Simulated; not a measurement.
Native point defects of rocksalt CaO under both growth limits

Calculated with an electronic-structure code (density functional theory, PAW, plane waves); no spin–orbit coupling unless a column names it. Supercell of about 63 atoms, the single k point (¼, ¼, ¼) without its symmetry partners; each charge state relaxed with PBEsol, HSE06 on those atoms; monopole and alignment terms included (assumed dielectric constant 11.9). The valence top and gap of the host come from its small cell on a dense mesh, with the band extrema sought between the mesh points, lined up by the mean potential; the HSE06 gap is 5.31 eV and the formation enthalpy of one formula unit from the elements ΔH = -6.01 eV. E₀ is the formation energy with both elements as reservoirs and the Fermi level at the valence top. States whose charge sits in a host band, or whose spin is in doubt, are left out.

```tsv
defect	change in Ca atoms	change in O atoms	charge q	E₀ (eV)	moment (μB)	nearest atoms at the end (Å)
Ca started in the widest void	1	0	+2	-1.33	0 (no spin)	O 2.10, O 2.10, O 2.10
Ca started on an O site	1	-1	+3	1.77	1.0	O 2.10, O 2.10, O 2.10
Ca started on an O site	1	-1	+2	4.74	0 (no spin)	O 2.10, O 2.10, O 2.10
Ca started on an O site	1	-1	+1	9.79	1.0	O 2.13, O 2.13, O 2.13
O started on a Ca site	-1	1	−1	10.53	1.0	O 1.42, Ca 2.38, Ca 2.38
O started on a Ca site	-1	1	−2	11.93	0 (no spin)	O 1.45, Ca 2.46, Ca 2.46
a Ca vacancy	-1	0	−2	10.95	0 (no spin)	O 2.53, O 2.54, O 2.54
an O vacancy	0	-1	+2	0.76	0 (no spin)	Ca 2.56, Ca 2.57, Ca 2.57
an O vacancy	0	-1	+1	2.98	1.0	Ca 2.49, Ca 2.49, Ca 2.49
an O vacancy	0	-1	0	6.95	0 (no spin)	Ca 2.43, Ca 2.43, Ca 2.43
an added O started as a split pair with an O atom	0	1	0	1.66	0 (no spin)	O 1.43, Ca 2.14, Ca 2.14
an added O started as a split pair with an O atom	0	1	−1	5.64	1.0	O 2.04, Ca 2.21, Ca 2.21
an added O started as a split pair with an O atom	0	1	−2	8.80	0 (no spin)	Ca 2.18, Ca 2.18, Ca 2.18
```

The crystal is stable while Δμ(Ca) + Δμ(O) = ΔH with both Δμ ≤ 0 (other compounds ignored), and E = E₀ − ΣΔn·Δμ + q·E_F.

Problem. At the Ca-rich limit (Δμ(Ca) = 0.00, Δμ(O) = -6.01 eV) with the Fermi level at the valence top (0.00 eV), which two kinds of defect in the table cost least?

Solution. an O vacancy, q = +2: -5.25 eV; Ca started on an O site, q = +3: -4.24 eV. A negative energy means that this defect forms freely, so the Fermi level can't be held there under these conditions.

Problem. At the Ca-rich limit (Δμ(Ca) = 0.00, Δμ(O) = -6.01 eV) with the Fermi level at mid-gap (2.65 eV), which two kinds of defect in the table cost least?

Solution. an O vacancy, q = +1: -0.38 eV; Ca started on an O site, q = +3: 3.71 eV. A negative energy means that this defect forms freely, so the Fermi level can't be held there under these conditions.

Problem. At the O-rich limit (Δμ(Ca) = -6.01, Δμ(O) = 0.00 eV) with the Fermi level at the valence top (0.00 eV), which two kinds of defect in the table cost least?

Solution. an O vacancy, q = +2: 0.76 eV; an added O started as a split pair with an O atom, q = 0: 1.66 eV. For the first, exp(−E/kT) is about 0.0001 a site at 1000 K, without vibrational entropy.

Problem. At the O-rich limit (Δμ(Ca) = -6.01, Δμ(O) = 0.00 eV) with the Fermi level at mid-gap (2.65 eV), which two kinds of defect in the table cost least?

Solution. a Ca vacancy, q = −2: -0.36 eV; O started on a Ca site, q = −2: 0.62 eV. A negative energy means that this defect forms freely, so the Fermi level can't be held there under these conditions.

Listed in one or two charges only, so possibly lower in others: Ca started in the widest void; O started on a Ca site; a Ca vacancy.

The answers range over the table alone; defects and charges missing from it could lie lower. One k point, a small cell and PBEsol atoms leave errors of several tenths of an eV, and HSE06's gap error moves the conduction edge.

Oxygen vacancies dominate at the Ca-rich limit at both Fermi levels considered, while O-rich conditions with the Fermi level at mid-gap favour doubly negative Ca vacancies. Electrons left in an oxygen vacancy are held in the cavity by the Madelung potential and screen the surrounding cations from one another. Removing them drives the nearest Ca outward, from 2.43 to 2.56 Å. The vacancy's donor levels lie deep in the gap, so it can compensate acceptors but is no shallow source of conduction electrons.

Neutral added oxygen forms a peroxide-like pair at 1.43 Å. Further electrons enter its O–O σ* orbital, stretching the bond to 2.04 Å and then breaking it. The short O–O contact in the O-on-Ca defect likewise suggests a peroxide group beside a Ca vacancy rather than a true antisite. Ca started on an O site has O neighbours at 2.10 Å in its +3 state, as interstitial Ca does, so it has probably moved off the site and left an oxygen vacancy holding one electron.

Time and hardware: 18 timed runs behind this (HSE06 single point) took 3.9 s to 11 min of wall time each (median 24 s), on 7 to 8 threads of Arm Neoverse V2 (where recorded), plus one NVIDIA GB200 or GB300 GPU for 12 of the runs. Launch command of the longest: `dft run in.yaml --threads 7 --pin off --max-ram 13300MiB --runs-dir r --events-out ev --progress --plain`. Some machines were shared, so the times are rough. The program was a development build.
